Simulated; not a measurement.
Li2ZnO2 (Cm) at 3 levels of theory

One geometry, relaxed with PBE; plane waves with PAW potentials, scalar-relativistic. No spin polarisation. Gaps are the least over mesh and band path; pressure is positive in compression.

Space group Cm (No. 8). a = 7.414 Å, b = 6.345 Å, c = 5.280 Å, α = 90.00°, β = 110.58°, γ = 90.00°
```tsv
atom	site	symmetry	x	y	z
Li	4b	1	0.7593	0.7532	0.9896
Li	2a	m	0.0446	0.5000	0.1087
Li	2a	m	0.4090	0.5000	0.5895
Zn	2a	m	0.5403	0.5000	0.1251
Zn	2a	m	0.9128	0.5000	0.6004
O	4b	1	0.9706	0.7485	0.8310
O	2a	m	0.3187	0.5000	0.2163
O	2a	m	0.8145	0.5000	0.2187
```

```json
{"level": "PBE", "cutoff (eV)": "420", "k mesh": "6×6×6", "gap (eV)": "1.86", "pressure (GPa)": "0.0"}
```

**Question.** What comes out on the same cell with r2SCAN, PBEsol?

**Answer.**
```csv
level,cutoff (eV),k mesh,gap (eV),pressure (GPa)
r2SCAN,500,6×6×6,2.23,-3.3
PBEsol,420,6×6×6,1.78,-3.2
```

The structure comes from a generated guess; another structure or a mixture of phases may lie lower.

Wall time of the runs with 10 atoms in the input, where recorded: PBE cell relaxation, 13 s; PBEsol single point, 58 s; PBE single point, 62 s; r2SCAN single point, 78 s. They ran on 4 threads of Intel Xeon Platinum 8488C (Sapphire Rapids). This isn't a like-for-like benchmark. The hosts were shared, and the program was a development build.
